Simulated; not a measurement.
LiTaO3 at a changed volume — quadrupolar parameters

The cell is a structure deposited in the COD, relaxed with PBE at fixed cell and then changed (volume scaled by 1.04, ions relaxed).

Space group R3c:H (No. 161); a = 5.2211, c = 13.9619 Å, γ = 120.00°.

```
site  Wyckoff  site symmetry       x       y       z
  Li       6a             3.  0.0000  0.0000  0.7126
  Ta       6a             3.  0.0000  0.0000  0.9945
   O      18b              1  0.6754  0.7191  0.5924
```

One atom of each set is listed; the run and its k-mesh use a cell of 10 atoms with edges of 5.54, 5.54, 5.54 Å.

Method: Kohn–Sham DFT, PBE, plane waves and PAW, scalar-relativistic, 420 eV cutoff, Γ-centred 7×7×7 k-points, Fermi–Dirac smearing 0.02 eV.

V_zz is the principal component of the electric field gradient with the largest magnitude, η = (V_xx − V_yy)/V_zz and C_Q = eQV_zz/h.

⁶Li: I = 1, Q = -0.8080 mb; ¹⁸¹Ta: I = 7/2, Q = 3170 mb; ¹⁷O: I = 5/2, Q = -25.58 mb. Quadrupole moments are those of Pyykkö's year-2017 table.

(1) Give the quadrupolar parameters of the distinct sites.

Answers

(1) 

| site | atoms | first shell | V_zz (10²¹ V/m²) | η | C_Q (MHz) |
| --- | --- | --- | --- | --- | --- |
| Li | 2 | 6 O at 2.09–2.31 Å | 0.080 | 0.00 | -0.002 |
| Ta | 2 | 6 O at 1.92–2.10 Å | 3.66 | 0.00 | 281 |
| O | 6 | 2 Ta at 1.92–2.10 Å, 2 Li at 2.09–2.31 Å; also 1 Li at 3.29 Å | 2.18 | 0.70 | -1.35 |

An axis of threefold or higher order runs through Li and Ta, so V_zz lies along it and η is zero.

Without spin–orbit coupling the gradients at and beside Ta can be off by some per cent, at some sites by more. With these PAW files V_zz is typically within 2 to 3 % of all-electron values, but misses above 10 % occur on Li, Ta.

Time and hardware: the run behind this (10 atoms in its input) took 15 s of wall time on 4 threads of Intel Xeon 6975P-C (Granite Rapids), with a peak memory of 0.62 GiB. Launch command: `dft run input.yaml --threads 4 --pin off --max-ram 8192MiB --backend cpu --events-out ev --progress --plain --runs-dir out`. The host was shared, so the time is rough. The program was a development build.
